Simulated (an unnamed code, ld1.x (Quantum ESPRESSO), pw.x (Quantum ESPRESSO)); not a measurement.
# Equation-of-state test of one TM potential (hafnium)

* Element: Hf
* Generator: ld1.x (Quantum ESPRESSO) 7.5
* Type: norm-conserving Troullier–Martins (Kleinman–Bylander form)
* Functional: PBEsol
* Relativity: scalar-relativistic
* Frozen core: [Xe] 4f14
* Valence charge: 4
* Reference configuration: 5d2 6s2 6p0
* Partial waves: 6p (bound, empty): rc 3.05 bohr; 5d (bound): rc 2.75 bohr; 6s (bound): rc 2.90 bohr
* Local potential: the s channel
* Core correction: none

Atomic tests: cutoffs needed: 18 Ry and 25 Ry (the cutoffs (Ry, on a coarse ladder) from which the occupation-weighted sum of valence levels, in a spherical-Bessel basis at the reference potential, stays within 10 and 1 mRy of its value at 400 Ry); ghost test: no extra level below or beside the all-electron valence levels (p, d, s, f tested) (spherical-Bessel basis up to 400 Ry, 20 bohr box); largest excitation error: +91 meV (all-electron minus pseudo) for 5d1 6s0 6p0, out of 7 test configurations.

Crystal test: bcc Hf in pw.x 7.5, no spin, 13³ k-points, Fermi–Dirac smearing 0.01 Ry, cutoffs 35/140 Ry. The reference is all-electron LAPW (unnamed code) with the same functional, mesh and smearing; V0 and B0 come from Birch–Murnaghan fits to the pressures at five volumes. Errors are pseudo minus all-electron; Δ is the rms difference of the E(V) curves that follow from these fits, minima aligned, over ±6 % about the mean V0. Mesh and smearing are coarse, so the numbers serve the comparison and aren't converged zero-temperature values; the lattice is a test structure that the element need not adopt.

All-electron: a0 = 3.497 Å (V0 = 21.39 Å³/atom), B0 = 103.7 GPa.

Q: How far does the potential miss the all-electron equation of state?

A: mean pressure error (GPa): +3.20; a0 (Å): 3.534; a0 error (%): +1.03; B0 error (%): -4.7; Δ (meV/atom): 14.8. The largest radius (3.05 bohr) exceeds half the bond length (2.86 bohr), so the spheres overlap, which is one possible source of error among others. This is a poor potential for the solid.

```json
{"V (Å³/atom)": "20.302", "P all-electron (GPa)": "5.88", "P pseudo (GPa)": "9.31"}
{"V (Å³/atom)": "20.836", "P all-electron (GPa)": "2.84", "P pseudo (GPa)": "6.16"}
{"V (Å³/atom)": "21.370", "P all-electron (GPa)": "0.10", "P pseudo (GPa)": "3.30"}
{"V (Å³/atom)": "21.904", "P all-electron (GPa)": "-2.37", "P pseudo (GPa)": "0.71"}
{"V (Å³/atom)": "22.439", "P all-electron (GPa)": "-4.60", "P pseudo (GPa)": "-1.63"}
```

Q: At the middle volume, how do free energy and pressure move when the wave cutoff is lowered (ecutrho kept at four times it)?

A:

```
cutoff (Ry)  shift of F (meV/atom)  shift of P (GPa)
         16                 +482.1            -13.45
         21                  +50.4             -2.53
         28                   +1.2             +0.02
```

Input at the middle volume:

```
&control
  calculation='scf', prefix='x', pseudo_dir='./', outdir='./tmp', tstress=.true., disk_io='low'
/
&system
  ibrav=0, nat=1, ntyp=1, ecutwfc=35, ecutrho=140, nbnd=9,
  occupations='smearing', smearing='fd', degauss=0.01
/
&electrons
  conv_thr=1e-09, mixing_beta=0.4, electron_maxstep=70
/
ATOMIC_SPECIES
Hf 1.0 Hf.UPF
CELL_PARAMETERS angstrom
  -1.74816133 1.74816133 1.74816133
  1.74816133 -1.74816133 1.74816133
  1.74816133 1.74816133 -1.74816133
ATOMIC_POSITIONS crystal
Hf 0.0000 0.0000 0.0000
K_POINTS automatic
13 13 13 0 0 0
```

```bash
pw.x < Hf.scf.in > Hf.scf.out
```

Lines of the output:

```
Message from routine setup:
     using ibrav=0 with symmetry is DISCOURAGED, use correct ibrav instead
     lattice parameter (alat)  =       5.7219  a.u.
     unit-cell volume          =     144.2119 (a.u.)^3
     number of electrons       =         4.00
     number of Kohn-Sham states=            9
     kinetic-energy cutoff     =      35.0000  Ry
     charge density cutoff     =     140.0000  Ry
     scf convergence threshold =      1.0E-09
     Exchange-correlation= PBESOL
     number of k points=    84  Fermi-Dirac smearing, width (Ry)=  0.0100
     iteration #  1     ecut=    35.00 Ry     beta= 0.40
     total energy              =      -6.08807183 Ry
     estimated scf accuracy    <       0.00790264 Ry
     iteration #  2     ecut=    35.00 Ry     beta= 0.40
     total energy              =      -6.08738429 Ry
     estimated scf accuracy    <       0.00200739 Ry
     iteration #  3     ecut=    35.00 Ry     beta= 0.40
     total energy              =      -6.08756050 Ry
     estimated scf accuracy    <       0.00000735 Ry
     iteration #  4     ecut=    35.00 Ry     beta= 0.40
     total energy              =      -6.08756256 Ry
     estimated scf accuracy    <       0.00000172 Ry
     iteration #  5     ecut=    35.00 Ry     beta= 0.40
     total energy              =      -6.08756274 Ry
     estimated scf accuracy    <       0.00000004 Ry
     iteration #  6     ecut=    35.00 Ry     beta= 0.40
     the Fermi energy is     8.9654 ev
!    total energy              =      -6.08756274 Ry
     estimated scf accuracy    <          2.4E-10 Ry
     smearing contrib. (-TS)   =      -0.00814216 Ry
     The total energy is F=E-TS. E is the sum of the following terms:
     one-electron contribution =       4.88053647 Ry
     hartree contribution      =       0.00728530 Ry
     xc contribution           =      -2.15432841 Ry
     ewald contribution        =      -8.81291395 Ry
     convergence has been achieved in   6 iterations
          total   stress  (Ry/bohr**3)                   (kbar)     P=       33.02
```

The run at the middle volume (84 k-points, 6 iterations) took about 3.8 s on one core of a shared host (Intel(R) Xeon(R) Platinum 8488C, 192 threads, 744 GiB, load 70).
